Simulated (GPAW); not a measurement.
# CuO (P4/nmm) in GPAW: settings compared

One crystal, CuO, is run at these levels: PBE, PBE+D3(BJ); tasks: single point, relaxation of cell and atoms.

Everything below comes from runs of GPAW 26.7.0. Logs are shortened: lines on timing, memory, paths and dates and some standing lists are left out, and cuts for length are marked. The log counts tension as positive stress, the text compression.

**1. Starting point**

The structure is tetragonal, space group P4/nmm (No. 129). Conventional cell: a = 3.175 Å, b = 3.175 Å, c = 4.650 Å, α = 90.00°, β = 90.00°, γ = 90.00°. Around Cu (site symmetry -4m2) lie 4 O at 2.02 Å and 4 Cu at 2.25 Å. Around O (site symmetry 4mm) lie 4 Cu at 2.02 Å.

The cell was built by a generator and needn't be a form met in nature.

**2. Single point, PBE**

The input, run.py:

```python
from ase.dft.bandgap import bandgap
from ase.io import read, write
from ase.units import GPa
from gpaw import GPAW, PW

atoms = read('POSCAR')

calc = GPAW(mode=PW(800),
            xc='PBE',
            kpts={'size': (6, 6, 4), 'gamma': True},
            occupations={'name': 'fermi-dirac', 'width': 0.05},
            nbands=33,
            convergence={'density': 1e-05, 'energy': 1e-05},
            maxiter=75,
            txt='gpaw.txt')
atoms.calc = calc
energy = atoms.get_potential_energy()
forces = atoms.get_forces()
stress = atoms.get_stress()
calc.write('gs.gpw')
write('result.traj', atoms)
print(f'Energy: {energy:.6f} eV')
print('Forces (eV/A):')
print(forces.round(4))
print('Stress (GPa):', (stress / GPa).round(3))
print('Fermi level:', round(calc.get_fermi_level(), 4), 'eV')
print(f'Gap: {bandgap(calc)[0]:.4f} eV, direct: {bandgap(calc, direct=True)[0]:.4f} eV')
```

The input, POSCAR:

```
CuO
1.0
    3.1754955000      0.0000000000      0.0000000000
    0.0000000000      3.1754955000      0.0000000000
    0.0000000000      0.0000000000      4.6495318700
Cu O
2 2
Direct
    0.0000000000      0.0000000000      0.0000000000
    0.5000000000      0.5000000000      0.0000000000
    0.5000000000      0.0000000000      0.2670000000
    0.0000000000      0.5000000000      0.7330000000
```

Potentials or basis: GPAW PAW data sets (gpaw-data 1.2.1), pw.

Run with:

```console
$ OMP_NUM_THREADS=1 python run.py
```

gpaw.txt:

```text
__  _  _
 | _ |_)|_||  |
 |__||  | ||/\| - 26.7.0

Input parameters:
  mode=PW(ecut=800.0),
  convergence={'density': 1e-05, 'energy': 1e-05},
  kpts=MonkhorstPack(size=(6, 6, 4), gamma=True),
  maxiter=75,
  nbands=33,
  occupations=Occupations(name='fermi-dirac', width=0.05),
  xc=XC(name='PBE')

Diagonalizing LCAO Hamiltonian
Converting LCAO to pw mode
   .-------.
  /|       |
 * |       |
 |O|       |
 | |       |
 | |       |
 | .-O-----.
 |/   Cu  /
 Cu------*

Atoms  # Å, Bohr magnetons
|   | symbol |        x |        y |        z |    initial magnetic moments |
|---|--------|----------|----------|----------|-----------------------------|
| 0 |     Cu | 0.000000 | 0.000000 | 0.000000 | ( 0.0000,  0.0000,  0.0000) |
| 1 |     Cu | 1.587748 | 1.587748 | 0.000000 | ( 0.0000,  0.0000,  0.0000) |
| 2 |      O | 1.587748 | 0.000000 | 1.241425 | ( 0.0000,  0.0000,  0.0000) |
| 3 |      O | 0.000000 | 1.587748 | 3.408107 | ( 0.0000,  0.0000,  0.0000) |

Unit cell  # Å
| periodic |        x |        y |        z |  lengths |    angles |
|----------|----------|----------|----------|----------|-----------|
|      yes | 3.175495 | 0.000000 | 0.000000 | 3.175495 | 90.000000 |
|      yes | 0.000000 | 3.175495 | 0.000000 | 3.175495 | 90.000000 |
|      yes | 0.000000 | 0.000000 | 4.649532 | 4.649532 | 90.000000 |

Number of symmetries: 8
Symmetry operations  # r_c * U_cc + t_c -> r_c
|   | kind |            matrix            |
|---|------|------------------------------|
| 0 |  E   |  1, 0, 0,  0, 1, 0,  0, 0, 1 |
| 1 |  σ   |  1, 0, 0,  0,-1, 0,  0, 0, 1 |
| 2 |  C2  |  0, 1, 0,  1, 0, 0,  0, 0,-1 |
| 3 |  S4  |  0, 1, 0, -1, 0, 0,  0, 0,-1 |
| 4 |  S4  |  0,-1, 0,  1, 0, 0,  0, 0,-1 |
| 5 |  C2  |  0,-1, 0, -1, 0, 0,  0, 0,-1 |
| 6 |  σ   | -1, 0, 0,  0, 1, 0,  0, 0, 1 |
| 7 |  C2  | -1, 0, 0,  0,-1, 0,  0, 0, 1 |

BZ-sampling:
  Number of BZ points: 144
  Number of IBZ points: 30

  Monkhorst-Pack size: [6, 6, 4]
  Monkhorst-Pack shift: [0.08333333333333333, 0.08333333333333333, 0.125]

K-points  # in reciprocal-cell coordinates
|     |                                coordinates |     weight |
|-----|--------------------------------------------|------------|
|   0 | (  0.00000000,   0.00000000,   0.00000000) | 0.00694444 |
|   1 | (  0.00000000,   0.00000000,   0.25000000) | 0.01388889 |
|   2 | (  0.00000000,   0.00000000,   0.50000000) | 0.00694444 |
|   3 | (  0.16666667,   0.00000000,   0.00000000) | 0.02777778 |
|   4 | (  0.16666667,   0.00000000,   0.25000000) | 0.05555556 |
|   5 | (  0.16666667,   0.00000000,   0.50000000) | 0.02777778 |
|   6 | (  0.16666667,   0.16666667,   0.00000000) | 0.02777778 |
|   7 | (  0.16666667,   0.16666667,   0.25000000) | 0.05555556 |
|   8 | (  0.16666667,   0.16666667,   0.50000000) | 0.02777778 |
|   9 | (  0.33333333,   0.00000000,   0.00000000) | 0.02777778 |
| ... |                                            |            |
|  29 | (  0.50000000,   0.50000000,   0.50000000) | 0.00694444 |

Plane wave coefficients: 2442
Cutoff: 800.0 eV

Spin-components: 1 (collinear spins)
Bands:           33
Projectors:      22
Spin-degeneracy: 2
Datatype:        complex128

Parallelization:
  kpt:    1
  domain: 1
  band:   1

Density:
  Valence electrons: 34.0
  Components: 1
  Grid points: [21 21 32]
  Charge: 0.0  # |e|

Potential:
  Grid points: [21 21 32]

species:
  Cu:
    name:    Copper
    Z:       29.0
    valence: 11
    core:    18
    charge:  0.0  # [|e|]
    compensation charges:
      type: gauss
      rc: 0.33  # [Å]
      lmax: 2
    cutoffs:
      filter: 2.06  # [Å]
      core: 2.43  # [Å]
    projectors
    | kind |    occ | energy [eV] | rcut [Å] |
    |------|--------|-------------|----------|
    |   4s |  1.000 |      -4.609 |    1.164 |
    |   4p |  0.000 |      -0.698 |    1.164 |
    |   3d | 10.000 |      -5.039 |    1.058 |
    |    s |        |      22.603 |    1.164 |
    |    p |        |      26.513 |    1.164 |
    |    d |        |      22.172 |    1.058 |

    Using partial waves for Cu as LCAO basis

  O:
    name:    Oxygen
    Z:       8.0
    valence: 6
    core:    2
    charge:  0.0  # [|e|]
    compensation charges:
      type: gauss
      rc: 0.21  # [Å]
      lmax: 2
    cutoffs:
      filter: 1.17  # [Å]
      core: 0.83  # [Å]
    projectors
    | kind |    occ | energy [eV] | rcut [Å] |
    |------|--------|-------------|----------|
    |   2s |  2.000 |     -23.961 |    0.688 |
    |   2p |  4.000 |      -9.029 |    0.598 |
    |    s |        |       3.251 |    0.688 |
    |    p |        |      18.182 |    0.598 |
    |    d |        |       0.000 |    0.619 |

    Using partial waves for O as LCAO basis

Reference energy: -94124.608285  # eV

eigensolver:
  PPCG
  Converge bands: occupied
  niter=2

density mixing:
  MSR1-Mixer
  Pratt-step length: 0.05
  Maximum mixing coefficient: 0.75
  Old densities: 10
  SVD Regularization: 0.005
  Good broyden scale: 1.0
  Trust region scale: 1.0
  Backstep threshold: 4.0
  History deletion threshold: 6.0
  Fourier metric: weight=20.0, sigma=0.015

occupation numbers:
  Fermi-Dirac:
    width: 0.0500  # eV

poisson solver:
  ecut: 6400.0  # eV

xc functional:
  name: PBE with 2 nearest neighbor stencil

convergence criteria:
- Maximum integral of absolute [dens]ity change: 1e-05 electrons / valence electron
- Maximum [total energy] change in last 3 cyles: 1e-05 eV / valence electron
- Maximum integral of absolute [eigenst]ate change: 4e-08 eV^2 / valence electron
maximum number of iterations: 75

SCF iterations
|iter     | |      energy | eigst |  dens |
|---------|-|-------------|-------|-------|
|iter:   1| |  -23.398436 | +0.23 |       |
|iter:   2| |  -19.756102 | -1.59 | -0.84 |
|iter:   3| |  -16.876040 | -1.12 | -0.95 |
|iter:   4| |  -16.435703 | -2.40 | -1.41 |
|iter:   5| |  -16.390682 | -2.66 | -1.71 |
|iter:   6| |  -16.410602 | -3.13 | -2.08 |
|iter:   7| |  -16.373806 | -3.54 | -1.92 |
|iter:   8| |  -16.372098 | -4.67 | -2.56 |
|iter:   9| |  -16.372226 | -5.59 | -2.93 |
|iter:  10| |  -16.372321c| -6.02 | -3.34 |
|iter:  11| |  -16.372304c| -7.15 | -3.95 |
|iter:  12| |  -16.372293c| -7.91c| -4.42 |
|iter:  13| |  -16.372292c| -8.45c| -5.22c|

Converged in 13 steps
Energy contributions relative to reference atoms: (reference = -94124.608285)

Energy contributions:
  Kinetic:          14.775100
  Coulomb:         -16.971025
  Zero:              0.636721
  External:          0.000000
  Xc:              -14.783723
  Entropy:          -0.058728
  Spinorbit:         0.000000
  ----------------------------
  Free energy:     -16.401656
  Extrapolated:    -16.372292

dipole moment: (-15.850545, -15.850545, -20.198731)  # |e|*Ang

Fermi level: 3.812
Eigenvalues  # (at kpt = [0.000, 0.000, 0.000])
| band index |      eig [eV] | occ [0-2] |
|------------|---------------|-----------|
|          0 |       -14.686 |     2.000 |
|        ... |               |           |
|          8 |         0.201 |     2.000 |
|          9 |         1.964 |     2.000 |
|         10 |         1.973 |     2.000 |
|         11 |         2.532 |     2.000 |
|         12 |         2.732 |     2.000 |
|         13 |         2.732 |     2.000 |
[... 8 lines left out ...]
|         22 |        15.969 |     0.000 |
|         23 |        16.086 |     0.000 |
|        ... |               |           |
|         32 |        27.108 |     0.000 |

No gap
No difference between direct/indirect transitions

Forces  # eV/Ang
|        x |       y |        z |
|----------|---------|----------|
|  0.00000 | 0.00000 |  0.00000 |  # Cu   0
|  0.00000 | 0.00000 |  0.00000 |  # Cu   1
| -0.00000 | 0.00000 | -0.65626 |  # O    2
|  0.00000 | 0.00000 |  0.65626 |  # O    3

Stress tensor  # eV/Ang^3
|         x |         y |        z |
|-----------|-----------|----------|
| -0.195743 |  0.000000 | 0.000000 |
|  0.000000 | -0.195743 | 0.000000 |
|  0.000000 |  0.000000 | 0.042762 |

# Writing to gs.gpw (mode='')
```

It took 57 s on 1 thread of Arm Neoverse V1, shared host; peak memory 0.2 GiB.

Results:

* Free energy: -16.4017 eV
* Pressure: 18.6 GPa
* Largest force: 0.656 eV/Å
* Band gap on the k mesh: none (metal or under the smearing width)

Forces on the atoms (eV/Å):
```
Cu   0.000  0.000  0.000
Cu   0.000  0.000  0.000
O    0.000  0.000 -0.656
O    0.000  0.000  0.656
```

Caveat: with this Cu data set, volumes or pressures lay over 1.5 % or 2 GPa off other programs in two to four cells of ten; so large a pressure means that the cell lies far from this level's equilibrium, or that cutoff or potentials fall short; the run has no spin polarisation; semilocal functionals often make such compounds metallic where correlation or magnetic order opens a gap, which also shifts bond lengths. With open d or f shells a metallic result of PBE can be an artefact of self-interaction; +U or a hybrid may open a gap.

**3. Relaxation of cell and atoms, PBE+D3(BJ)**

The input, run.py:

```python
from ase.calculators.mixing import SumCalculator
from ase.filters import FrechetCellFilter
from ase.io import read, write
from ase.optimize import BFGS
from dftd3.ase import DFTD3
from gpaw import GPAW, PW

atoms = read('CuO.xyz')

calc = GPAW(mode=PW(800),
            xc='PBE',
            kpts={'size': (6, 6, 4), 'gamma': True},
            occupations={'name': 'fermi-dirac', 'width': 0.05},
            nbands=33,
            convergence={'density': 1e-05, 'energy': 1e-05},
            maxiter=150,
            txt='gpaw.txt')
atoms.calc = SumCalculator([calc, DFTD3(method='pbe', damping='d3bj')])
opt = BFGS(FrechetCellFilter(atoms), trajectory='relax.traj', logfile='-')
done = opt.run(fmax=0.01, steps=40)
calc.write('gs.gpw')
write('result.traj', atoms)
print('Converged:', done)
print('Cell:', atoms.cell.cellpar().round(4))
print('Volume:', round(atoms.get_volume(), 4))
print(atoms.get_scaled_positions().round(5))
```

The input, CuO.xyz:

```xyz
4
Lattice="3.1754955000 0.0000000000 0.0000000000 0.0000000000 3.1754955000 0.0000000000 0.0000000000 0.0000000000 4.6495318700" Properties=species:S:1:pos:R:3 pbc="T T T"
Cu     0.0000000000      0.0000000000      0.0000000000
Cu     1.5877477500      1.5877477500      0.0000000000
O      1.5877477500      0.0000000000      1.2414250093
O      0.0000000000      1.5877477500      3.4081068607
```

Potentials or basis: GPAW PAW data sets (gpaw-data 1.2.1), pw.

Run with:

```console
$ OMP_NUM_THREADS=1 python run.py
```

Wall time 23 min (1 thread of Arm Neoverse V1, shared host); peak memory 0.53 GiB.

Results (log left out):

| Item | Value |
| --- | --- |
| Free energy | -20.1622 eV |
| Relaxed volume | 11.80 Å³/atom |
| Relaxed cell | a = 3.887 Å, b = 3.887 Å, c = 3.123 Å, α = 90.00°, β = 90.00°, γ = 90.00° |
| Space group after relaxing (to 0.05 Å) | P4/nmm (No. 129) |
| Energy gained by relaxing | 707.5 meV/atom |
| Ionic steps | 23 |
| Pressure after relaxing | 0.0 GPa |
| Largest force after relaxing | 0.005 eV/Å |
| Band gap on the k mesh | none (metal or under the smearing width) |
| Dispersion energy per atom | -0.243 eV |

Forces on the atoms (eV/Å):
```
Cu   0.000  0.000  0.000
Cu   0.000  0.000  0.000
O    0.000  0.000  0.005
O    0.000  0.000 -0.005
```

The path:
```csv
step,energy change (eV),largest force (eV/Å),pressure (GPa),volume (Å³)
1,0.0000,0.6454,15.09,46.88
2,-0.1364,0.6690,13.19,47.44
3,-0.8430,0.8709,3.23,51.34
4,-1.2745,1.1456,-3.62,55.39
5,-1.4773,1.2200,-8.58,59.49
6,-1.5516,1.1565,-8.52,59.93
7,-1.9735,1.3076,-7.28,60.42
8,-2.3655,1.0191,-9.57,60.86
9,-2.6522,0.3252,-7.16,58.09
10,-2.7423,0.0474,0.74,54.59
11,-2.7677,0.0121,-0.86,54.33
12,-2.7942,0.0013,-2.01,52.97
13,-2.8168,0.0175,-3.13,50.71
14,-2.8087,0.2006,-3.13,48.09
15,-2.8267,0.0524,-1.18,48.95
16,-2.8264,0.0603,-0.53,48.54
17,-2.8260,0.0652,-0.31,48.34
18,-2.8258,0.0689,-0.12,48.13
19,-2.8255,0.0697,0.22,47.70
20,-2.8256,0.0583,0.54,47.20
21,-2.8270,0.0341,0.57,46.89
22,-2.8290,0.0137,0.23,47.00
23,-2.8302,0.0051,0.00,47.19
```

Final structure:
```
CELL_PARAMETERS angstrom
3.88685 0.00000 0.00000
0.00000 3.88685 0.00000
0.00000 0.00000 3.12349
ATOMIC_POSITIONS crystal
Cu 0.00000 0.00000 0.00000
Cu 0.50000 0.50000 0.00000
O 0.50000 0.00000 0.95344
O 0.00000 0.50000 0.04656
```

Levels at points of the mesh, in eV from the Fermi level:
```csv
k point,band 16,band 17,band 18,band 19,band 20,band 21
"(0.00, 0.00, 0.00)",-1.74,-1.22,-1.15,1.87,4.88,11.64
"(0.00, 0.00, 0.50)",-1.63,-1.46,-1.28,5.53,5.96,8.00
"(0.50, 0.00, 0.00)",-0.91,-0.48,-0.48,5.57,5.57,11.72
"(0.50, 0.00, 0.50)",-1.05,-0.21,-0.21,5.12,5.12,9.64
"(0.50, 0.50, 0.00)",-0.06,1.71,1.71,7.04,7.04,7.48
"(0.50, 0.50, 0.50)",-0.43,1.52,1.52,4.10,4.10,10.97
```

Caveat: with this Cu data set, volumes or pressures lay over 1.5 % or 2 GPa off other programs in two to four cells of ten; the real-space grid changes only in steps as the cell moves; the run has no spin polarisation; semilocal functionals often make such compounds metallic where correlation or magnetic order opens a gap, which also shifts bond lengths; pairwise dispersion overbinds metals, which lowers pressure and volume. With open d or f shells a metallic result of PBE can be an artefact of self-interaction; +U or a hybrid may open a gap.
